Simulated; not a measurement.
Energy, volume and coordination in Ta2Si2O

Level of theory: DFT PBE, scalar-relativistic, plane waves, PAW. All cells share a 420 eV cutoff and Γ-centred k meshes spaced at most about 0.3 Å⁻¹ (about 0.25 or finer for metals, 2π included). No spin polarisation.

Temperature and zero-point effects are left out. Rows are sorted by volume; energies count from the lowest form computed. Coordination counts Si or Ta atoms around O (for each partner element, those within 1.25 times its shortest distance or 1.15 times the sum of covalent radii, where it is the nearest in units of that sum or under 1.3; a plus sign parts groups by distance over the sum of covalent radii; the shortest distance is added where it exceeds 1.18 times the sum of covalent radii).

```
row    form    source  atoms    coordination  V (Å³/atom)  gap on mesh (eV)  ΔE (meV/atom)
  1    R-3m  invented      5             O 6         14.4                 0            100
  2    P4mm  invented      5           O 1+4         14.5                 0              0
  3    Immm  invented      5  O 8 from 2.8 Å         14.5                 0            396
  4  I4/mmm  invented      5             O 8         14.8                 0            444
  5  I4/mmm  invented      5           O 2+8         16.5                 0            631
  6  P6/mmm  invented      5             O 2         18.5                 0              ?
```

The cell of row 6:

```cif
data_structure
_symmetry_space_group_name_H-M 'P6/mmm'
_symmetry_Int_Tables_number 191
_cell_length_a 4.0081
_cell_length_b 4.0081
_cell_length_c 6.6613
_cell_angle_alpha 90.000
_cell_angle_beta 90.000
_cell_angle_gamma 120.000
_cell_volume 92.68
loop_
_atom_site_label
_atom_site_type_symbol
_atom_site_symmetry_multiplicity
_atom_site_Wyckoff_symbol
_atom_site_fract_x
_atom_site_fract_y
_atom_site_fract_z
_atom_site_occupancy
Ta1 Ta 2 e 0.00000 0.00000 0.70982 1
Si1 Si 2 d 0.33333 0.66667 0.50000 1
O1 O 1 a 0.00000 0.00000 0.00000 1
```

Task: Estimate the missing energy, and say where the row ranks.

Result: 30 meV/atom, which puts it above row 2 and below row 1. Counting Si or Ta atoms around O, row 6 has O 2 and the lowest form (row 2) has O 1+4. Row 6 and the lowest form (row 2) both hold Si–Si nets. Shaken at random and relaxed again, this cell came back.

An observed structure of this formula, if there is one, may be missing.

These runs have no spin–orbit coupling, which can matter for Ta. Cells without such a test can be saddle points. Some candidate types were left out of the draw beforehand, so a known form may be missing.
